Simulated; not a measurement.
**Orbital-resolved density of states of RbAu**

```xyz
2
Lattice="2.4540 -1.4168 4.0388 0.0000 2.8337 4.0388 -2.4540 -1.4168 4.0388" Properties=species:S:1:pos:R:3 pbc="T T T"
Au    0.0000    0.0000    0.0000
Rb    0.0000    0.0000    6.0582
```

Atom numbers follow the list: Au1, Rb2.

The cell was built from the L11 type and relaxed in the same program, and has space group R-3m; it needn't be a known or the stable phase.

Spin–orbit coupling is left out, though it moves levels of the heavy atoms by tenths of an eV or more.

All numbers below come from DFT, r2SCAN, all-electron LAPW, scalar-relativistic.

The runs use a Γ-centred 12×12×12 k mesh, Fermi–Dirac smearing of 0.05 eV, basis error target 1 meV/atom, no spin polarisation.

States per eV for one atom of each kind, in 0.4 eV bins named by their centres, from the valence-band top, projected on a minimal set of Löwdin-orthogonalised atomic shells; orbitals are real harmonics on the Cartesian axes, equal curves share a column, and empty bins are left out, as is all above 7.7 eV, near the top of the computed bands.

Au1 5d:

```
# E all dz2 dxz=dyz dx2-y2=dxy
-10.2 0.03 0.00 0.01 0.00
-9.8 0.02 0.00 0.01 0.00
-1.4 11.05 2.09 2.34 2.14
-1.0 13.55 2.86 2.57 2.78
-0.6 0.15 0.01 0.04 0.03
-0.2 0.11 0.02 0.02 0.02
3.4 0.01 0.00 0.00 0.00
3.8 0.01 0.00 0.00 0.00
```

Rb2 4p:

```
# E all pz px=py
-10.2 9.68 3.16 3.26
-9.8 5.16 1.79 1.69
-1.4 0.03 0.01 0.01
-1.0 0.04 0.01 0.01
-0.6 0.03 0.01 0.01
-0.2 0.06 0.02 0.02
```

Au1 6s:

```
# E all
-10.2 0.08
-1.8 0.03
-1.4 0.32
-1.0 0.23
-0.6 0.71
-0.2 2.77
3.0 0.03
3.4 0.10
3.8 0.14
4.2 0.08
4.6 0.06
5.0 0.04
5.4 0.03
5.8 0.02
6.2 0.01
6.6 0.01
```

Rb2 5s:

```
# E all
-10.2 0.03
-1.8 0.04
-1.4 0.25
-1.0 0.15
-0.6 0.21
-0.2 0.15
2.6 0.13
3.0 0.46
3.4 0.94
3.8 0.88
4.2 0.20
4.6 0.13
5.0 0.11
5.4 0.11
5.8 0.06
6.2 0.01
6.6 0.01
7.0 0.01
7.4 0.02
```

The run behind this (2 atoms in its input) took 2.5 min on one thread of Intel Xeon at 2.5 GHz (Skylake/Cascade Lake), with a peak memory of 0.79 GiB. Command: `dft run input.yaml --threads 1 --pin off --max-ram 2048MiB --backend cpu --events-out ev --progress --plain --runs-dir out`. The host was shared, and the program was a development build.
